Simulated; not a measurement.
This TlRh2 structure is the end of a relaxation. The cell was found from a structure generator's guess, not taken from experiment.

Theory: DFT PBE, scalar-relativistic, plane waves, PAW. Cutoff 420 eV, Γ-centred mesh, Gaussian smearing, no spin polarisation.

```
CELL_PARAMETERS angstrom
5.28063 0.00000 0.00000
0.00000 5.28063 0.00000
0.00000 0.00000 2.68619
ATOMIC_POSITIONS crystal
Tl 0.50000 0.50000 0.50000
Rh 0.00000 0.50000 0.50000
Rh 0.50000 0.00000 0.50000
```

Energies over the elements count from the elements' standard structures at the same level, with no fitted energy shifts.

(1) What space group does it have?

(2) What is its formation energy per atom?

(3) Is it a metal?

Answers

(1) P4/mmm (No. 123). Conventional cell: a = 5.281 Å, c = 2.686 Å. Around Tl lie 4 Rh at 2.64 Å and 2 Tl at 2.69 Å; around Rh lie 2 Tl at 2.64 Å and 2 Rh at 2.69 Å.

(2) +1.47 eV/atom. A positive value: parting into the elements would lower its energy.

(3) Yes, bands cross the Fermi level on the 10×10×18 mesh.

The last run used a 10×10×18 mesh (in the run's order of axes) for its 3-atom cell and Gaussian smearing of 0.10 eV. Spin–orbit coupling, which can matter for Tl, is left out. The cell is a metal run without spin, though a test with spin on the coarse mesh kept 0.3 μB a cell, so a magnetic state probably lies lower. A structure relaxed within its symmetry needn't be a true minimum. Another cell of TlRh2 relaxed alike, in P6/mmm, lies 1.17 eV/atom lower, so this cell isn't the stable form at this level.

Wall-clock times with 3 atoms in the input, where recorded: PBE single point (2 runs), 1.4 to 7.4 s each; PBE cell relaxation (3 runs), 8 to 46 s each. They ran on one thread of Intel Xeon 6975P-C (Granite Rapids). Launch command: `dft run input.yaml --threads 1 --pin off --max-ram 2560MiB --backend cpu --events-out ev --progress --plain --runs-dir out`. Each time covers all that its run computed. The hosts were shared, so the times are rough. The program was a development build.
